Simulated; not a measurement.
**ZnSiP2: a single-point run**

Aim: a sound single-point run of ZnSiP2. The structure is shown as the input types it. The cell is built on a prototype (ordering on zincblende) and needn't be the phase found in nature.

Method: density functional or hybrid calculation with the settings of its input, plane waves (as first typed).

2 further runs of the same task are left out: 2 that didn't finish.

### 1 Starting point

Symmetry: R3m, No. 160, trigonal system. Conventional cell: a = 3.785 Å, b = 3.785 Å, c = 18.494 Å, α = 90.00°, β = 90.00°, γ = 120.00°. Around Zn (site symmetry 3m) lie 4 P at 2.28 to 2.43 Å. Around Si (site symmetry 3m) lie 4 P at 2.17 to 2.37 Å. P (site symmetry 3m) has 1 Si at 2.17 Å and 3 Zn at 2.28 Å as nearest neighbours. Around P (site symmetry 3m) lie 3 Si at 2.37 Å and 1 Zn at 2.43 Å.

Coordinates:

```cif
data_structure
_symmetry_space_group_name_H-M 'R3m:H'
_symmetry_Int_Tables_number 160
_cell_length_a 3.7850
_cell_length_b 3.7850
_cell_length_c 18.4942
_cell_angle_alpha 90.000
_cell_angle_beta 90.000
_cell_angle_gamma 120.000
_cell_volume 229.45
loop_
_atom_site_label
_atom_site_type_symbol
_atom_site_symmetry_multiplicity
_atom_site_Wyckoff_symbol
_atom_site_fract_x
_atom_site_fract_y
_atom_site_fract_z
_atom_site_occupancy
Zn1 Zn 3 a 0.66667 0.33333 0.32660 1
Si1 Si 3 a 0.33333 0.66667 0.17427 1
P1 P 3 a 0.33333 0.66667 0.29135 1
P2 P 3 a 0.00000 0.00000 0.12444 1
```

### 2 Input and run

input.yaml reads:

```yaml
crystal:
  lattice:
    - [1.8924948542, 1.0926324135, 6.1647375318]
    - [-1.8924948542, 1.0926324135, 6.1647375318]
    - [0.0, -2.1852648271, 6.1647375318]
  atoms:
    - { symbol: Zn, position: [1.006728524, 0.006728524, 0.006728524] }
    - { symbol: Si, position: [0.4923951392, 0.4923951392, 0.4923951392] }
    - { symbol: P, position: [0.3753199844, 0.3753199844, 0.3753199844] }
    - { symbol: P, position: [0.8755563525, 0.8755563525, 0.8755563525] }
kpoints:
  mp_grid: { grid: [4, 4, 4] }
hamiltonian:
  xc: hse06
scf:
  occupations: { method: fermi_dirac, width: 0.02 }
  n_extra_bands: 5
  max_iter: 87
output:
  forces: true
  stress: true
  eigenvalues: true
basis:
  ecutrho_ratio: 1
```

Run with:

```bash
dft run input.yaml --threads 4 --pin off --max-ram 3686MiB --backend cpu --events-out ev --progress --plain --runs-dir out
```

What happens when this is run?

The program finished normally, with warnings (cutoff below recommended, stress exchange threshold loose, stress scf threshold loose). Its log warns: «basis.ecutrho_ratio = 1 (ecutrho = 420 eV) is below the records' recommended 1680 eV»

Look at the input: basis.ecutrho_ratio is 1. The grid or cutoff for the density and potential is too coarse for the wavefunction basis: a density holds Fourier components up to twice the waves' wavevector.

Run again and compare: delete basis.ecutrho_ratio (the default then holds).

Run times: of two timed runs behind this (inputs of 4 atoms), the shorter took 16 s of wall time and the longer 21 s, on 4 threads (processor not recorded). Of these: HSE06 single point, 21 s. The program was a development build.
